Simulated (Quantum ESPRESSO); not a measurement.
# ordered GaP(1-x)As(x) in the cubic cell, stepped through the share x of As, part 2 of 7

What law, if any, do the results for ordered GaP(1-x)As(x) in the cubic cell follow against the share x of As?

Quantum ESPRESSO 7.5; plane-wave DFT, LDA, GBRV ultrasoft pseudopotentials.

So far. Step 2 (Variable-cell relaxation, 0):  The last row is no step: it is a fresh SCF in the final cell with a new plane-wave basis, +2 meV from the row before.

## 3. Self-consistent run, 0

The self-consistent run of this member.

The input, m0.scf.in:

```
&control
  prefix = 'm0.scf'
  outdir = './out'
  pseudo_dir = './pseudo'
  calculation = 'scf'
  tprnfor = .true.
/
&system
  ibrav = 0
  nat = 8
  ntyp = 2
  ecutwfc = 40
  ecutrho = 200
  occupations = 'fixed'
  nbnd = 52
/
&electrons
  conv_thr = 1e-09
  mixing_beta = 0.6
  electron_maxstep = 120
/
ATOMIC_SPECIES
  Ga  69.7230  ga_lda_v1.4.uspp.F.UPF
  P   30.9738  p_lda_v1.5.uspp.F.UPF
CELL_PARAMETERS angstrom
  5.39025070600000 0.00000000000000 0.00000000000000
  0.00000000000000 5.39025070600000 0.00000000000000
  0.00000000000000 0.00000000000000 5.39025070600000
ATOMIC_POSITIONS crystal
  Ga  0.000000000000 0.000000000000 0.000000000000
  Ga  0.500000000000 0.500000000000 0.000000000000
  Ga  0.500000000000 0.000000000000 0.500000000000
  Ga  0.000000000000 0.500000000000 0.500000000000
  P   0.250000000700 0.250000000700 0.250000000700
  P   0.749999999300 0.749999999300 0.250000000700
  P   0.749999999300 0.250000000700 0.749999999300
  P   0.250000000700 0.749999999300 0.749999999300
K_POINTS automatic
  6 6 6 0 0 0
```

Command:

```sh
OMP_NUM_THREADS=1 mpirun -n 4 pw.x -nk 4 -in m0.scf.in > m0.scf.out
```

Output:

```text
[banner, memory and clock lines left out]
Program PWSCF v.7.5 starts
[citation notice left out]

[...]
Message from routine setup:
[...]
bravais-lattice index     =            0
     lattice parameter (alat)  =      10.1861  a.u.
     unit-cell volume          =    1056.8747 (a.u.)^3
     number of atoms/cell      =            8
     number of atomic types    =            2
     number of electrons       =        96.00
     number of Kohn-Sham states=           52
     kinetic-energy cutoff     =      40.0000  Ry
     charge density cutoff     =     200.0000  Ry
     scf convergence threshold =      1.0E-09
     mixing beta               =       0.6000
     number of iterations used =            8  plain     mixing
     Exchange-correlation=  SLA  PZ   NOGX NOGC
                           (   1   1   0   0   0   0   0)

[...]
PseudoPot. # 1 for Ga read from file:
     ./pseudo/ga_lda_v1.4.uspp.F.UPF
     Pseudo is Ultrasoft + core correction, Zval = 19.0
     Generated by new atomic code, or converted to UPF format
     Using radial grid of  871 points,  6 beta functions with:
                l(1) =   0
                l(2) =   0
                l(3) =   1
                l(4) =   1
                l(5) =   2
                l(6) =   2
     Q(r) pseudized with  8 coefficients,  rinner =    1.250   1.250   1.250
                                                       1.250   1.250

     PseudoPot. # 2 for P  read from file:
     ./pseudo/p_lda_v1.5.uspp.F.UPF
     Pseudo is Ultrasoft + core correction, Zval =  5.0
     Generated by new atomic code, or converted to UPF format
     Using radial grid of  903 points,  6 beta functions with:
                l(1) =   0
                l(2) =   0
                l(3) =   1
                l(4) =   1
                l(5) =   2
                l(6) =   2
     Q(r) pseudized with  8 coefficients,  rinner =    1.300   1.300   1.300
                                                       1.300   1.300

     atomic species   valence    mass     pseudopotential
     Ga               19.00    69.72300     Ga( 1.00)
     P                 5.00    30.97380     P ( 1.00)

     24 Sym. Ops. (no inversion) found

[...]
number of k points=    20
[...]
Dense  grid:    50541 G-vectors     FFT dimensions: (  45,  45,  45)

     Smooth grid:    36137 G-vectors     FFT dimensions: (  45,  45,  45)

     Check: negative core charge=   -0.000001

     Initial potential from superposition of free atoms

     starting charge      91.9994, renormalised to      96.0000
     Starting wfcs are   64 randomized atomic wfcs

     per-process dynamical memory:    58.8 Mb

     Self-consistent Calculation

     iteration #  1     ecut=    40.00 Ry     beta= 0.60
     Davidson diagonalization with overlap
     ethr =  1.00E-02,  avg # of iterations =  3.5

     total energy              =   -1705.78941510 Ry
     estimated scf accuracy    <      27.94438592 Ry

     iteration #  2     ecut=    40.00 Ry     beta= 0.60
[...]
total energy              =   -1720.67482337 Ry
     estimated scf accuracy    <      17.62158876 Ry

     iteration #  3     ecut=    40.00 Ry     beta= 0.60
[...]
total energy              =   -1722.27027861 Ry
     estimated scf accuracy    <       1.35864828 Ry

     iteration #  4     ecut=    40.00 Ry     beta= 0.60
[...]
total energy              =   -1722.32344107 Ry
     estimated scf accuracy    <       0.18493422 Ry

     iteration #  5     ecut=    40.00 Ry     beta= 0.60
[...]
total energy              =   -1722.37273124 Ry
     estimated scf accuracy    <       0.00058168 Ry

     iteration #  6     ecut=    40.00 Ry     beta= 0.60
[...]
c_bands:  1 eigenvalues not converged
     c_bands:  1 eigenvalues not converged
[...]
total energy              =   -1722.37403100 Ry
     estimated scf accuracy    <       0.00041112 Ry

[...]
iteration #  9     ecut=    40.00 Ry     beta= 0.60
[...]
total energy              =   -1722.37395058 Ry
     estimated scf accuracy    <       0.00000180 Ry

     iteration # 10     ecut=    40.00 Ry     beta= 0.60
[...]
total energy              =   -1722.37395087 Ry
     estimated scf accuracy    <       0.00000020 Ry

     iteration # 11     ecut=    40.00 Ry     beta= 0.60
[...]
total energy              =   -1722.37395096 Ry
     estimated scf accuracy    <       0.00000001 Ry

     iteration # 12     ecut=    40.00 Ry     beta= 0.60
[...]
End of self-consistent calculation

          k = 0.0000 0.0000 0.0000 (  4553 PWs)   bands (ev):

   -85.8035 -85.8035 -85.8035 -85.8034 -85.8034 -85.8034 -85.8034 -85.8034
   -85.8034 -85.8034 -85.8034 -85.8034  -6.8681  -6.8681  -6.8681  -6.7389
    -6.7389  -6.7389  -6.6696  -6.6696  -6.6696  -6.6657  -6.6657  -6.6657
    -6.6657  -6.6657  -6.6657  -6.6277  -6.6277  -6.6033  -6.6033  -6.6032
    -4.8528  -1.6832  -1.6832  -1.6832   0.9147   0.9147   0.9147   5.1023
     5.1023   5.1023   5.1023   5.1023   5.1023   7.9285   7.9285   7.9285
     9.3605   9.3608   9.3611   9.8066

          k = 0.0000 0.0000 0.1667 (  4533 PWs)   bands (ev):

   -85.8035 -85.8034 -85.8034 -85.8033 -85.8033 -85.8033 -85.8033 -85.8033
   -85.8033 -85.8032 -85.8032 -85.8032  -6.8633  -6.8633  -6.8615  -6.7511
    -6.7343  -6.7343  -6.6727  -6.6727  -6.6711  -6.6711  -6.6708  -6.6708
    -6.6663  -6.6608  -6.6608  -6.6298  -6.6260  -6.6060  -6.6060  -6.6049
    -4.7260  -2.1579  -1.6569  -1.6569   0.9636   0.9636   1.5252   4.8300
     4.8300   4.8621   4.8621   5.2238   5.2238   7.0464   7.5766   7.5766
     9.3136   9.9215   9.9218   9.9410

[...]
highest occupied, lowest unoccupied level (ev):     7.9285    9.3136

!    total energy              =   -1722.37395096 Ry
     estimated scf accuracy    <          4.2E-10 Ry

     The total energy is the sum of the following terms:
     one-electron contribution =   -1572.46611729 Ry
     hartree contribution      =     819.79854127 Ry
     xc contribution           =    -214.90324043 Ry
     ewald contribution        =    -754.80313450 Ry

     convergence has been achieved in  12 iterations

     Forces acting on atoms (cartesian axes, Ry/au):

     atom    1 type  1   force =     0.00000000    0.00000000    0.00000000
     atom    2 type  1   force =     0.00000000    0.00000000    0.00000000
     atom    3 type  1   force =     0.00000000    0.00000000    0.00000000
     atom    4 type  1   force =     0.00000000    0.00000000    0.00000000
     atom    5 type  2   force =    -0.00000308   -0.00000308   -0.00000308
     atom    6 type  2   force =     0.00000308    0.00000308   -0.00000308
     atom    7 type  2   force =     0.00000308   -0.00000308    0.00000308
     atom    8 type  2   force =    -0.00000308    0.00000308    0.00000308

     Total force =     0.000011     Total SCF correction =     0.000003
     SCF correction compared to forces is large: reduce conv_thr to get better values

[...]
```

Elapsed: 45 s, on 4 MPI ranks of Arm Neoverse V1, shared host; peak memory 0.49 GiB; 3 min of CPU time.

Read from the output:

* free energy: -23434.0914 eV
* valence top, on the run's zero: 7.928 eV
* conduction bottom, on the run's zero: 9.314 eV
* gap by band count: 1.385 eV

[end of part 2 of 7]

[Logs are printed without paths, hosts, clocks, repeated set-up lines and the standing remarks that a program may print on its own settings, such as how far it seeks lower states.]

[Hosts, paths, dates, database ids (printed as entryN), source tags and the programs' standing remarks are cut or masked in the printed files.]

[Maps of the electrostatic potential energy from the unnamed code leave out the sawtooth potential of an applied field or a dipole correction, so their vacuum need not be flat; planar profiles and work functions include it.]
